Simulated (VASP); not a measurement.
**From VASP inputs to the unnamed code: KH (rocksalt)**

INCAR

```
SIGMA = 0.01
IBRION = -1
LREAL = .FALSE.
ENCUT = 520
GGA = PE
LASPH = .TRUE.
LWAVE = .FALSE.
NSW = 0
ISIF = 2
LEPSILON = .TRUE.
ISMEAR = 0
NELM = 120
EDIFF = 1E-8
LCHARG = .FALSE.
PREC = Accurate
NBANDS = 12
```

KPOINTS

```
KPOINTS created by Atomic Simulation Environment
0
Gamma
10 10 10
0 0 0
```

POSCAR

```
K  H
 1.0000000000000000
     0.0000000000000000    2.8291145075731059    2.8291145075731059
     2.8291145075731059   -0.0000000000000000    2.8291145075731059
     2.8291145075731059    2.8291145075731059    0.0000000000000000
 K   H
   1   1
Cartesian
  0.0000000000000000  0.0000000000000000  0.0000000000000000
  2.8291145075731059  2.8291145075731059  2.8291145075731059
```

VASP ran with the recommended PBE PAW datasets (10 valence electrons in the cell).

Translate these files to an unnamed-code input.



```yaml
crystal:
  lattice:
    - [0.0, 2.8291145076, 2.8291145076]
    - [2.8291145076, 0.0, 2.8291145076]
    - [2.8291145076, 2.8291145076, 0.0]
  atoms:
    - { symbol: K, position: [0.0, 0.0, 0.0] }
    - { symbol: H, position: [0.5, 0.5, 0.5] }
kpoints:
  mp_grid: { grid: [6, 6, 6] }
hamiltonian:
  xc: pbe
scf:
  occupations: { method: fixed }
dielectric: {}
```

Other inputs would serve too.

```csv
,VASP,unnamed code
"ε∞ with local fields (xx, yy, zz)","2.73, 2.73, 2.73","2.73, 2.73, 2.73"
"mean Born charge by atom, in the order of the cell","0.99, -0.99 e","0.99, -0.99 e"
```

Each program uses its own PAW datasets. VASP's cell holds 10 valence electrons and the unnamed code's 10. The unnamed code refines its k mesh for the response by itself, so the meshes differ.

The VASP run behind this (2 atoms in its input) took 10 min on one MPI rank of Intel Xeon Platinum 8488C. Launch command: `mpirun -np 1 vasp_std`. The host was shared with other jobs.
